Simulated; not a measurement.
## Structure optimisation: rhenium, bcc

Method: DFT, r2SCAN, plane waves (500 eV) with PAW, scalar-relativistic. (PAW data from PBE, frozen cores regenerated.)

k-point mesh 14×14×14, Fermi-Dirac smearing 0.1 eV, no spin polarisation. Cell and atoms relax.

Starting structure:

```
Re
1.0
    -1.54368    1.54368    1.54368
     1.54368   -1.54368    1.54368
     1.54368    1.54368   -1.54368
Re
1
Direct
  0.00000 0.00000 0.00000
```

Problem. What cell does the relaxation end in?

Solution. Im-3m with a = 3.096 Å; 14.83 Å³ per atom against 14.71 at the start (0.8 %).

Problem. How much energy does the relaxation gain?

Solution. 1.2 meV per atom.

Path of the relaxation (the plane waves are chosen anew near the end, which can shift the energy a little):

```csv
step,E − E(final) (meV/atom),V (Å³/atom),P (GPa),max force (eV/Å)
0,1.17,14.714,3.14,0.000
1,0.03,14.839,-0.10,0.000
2,0.03,14.834,0.00,0.000
3,0.00,14.834,0.00,0.000
```

Cost: the r2SCAN relaxation behind this took 19 s of wall time on one thread of Intel Xeon Platinum 8259CL (Skylake/Cascade Lake). The host was shared, so the time is rough. The program was a development build.
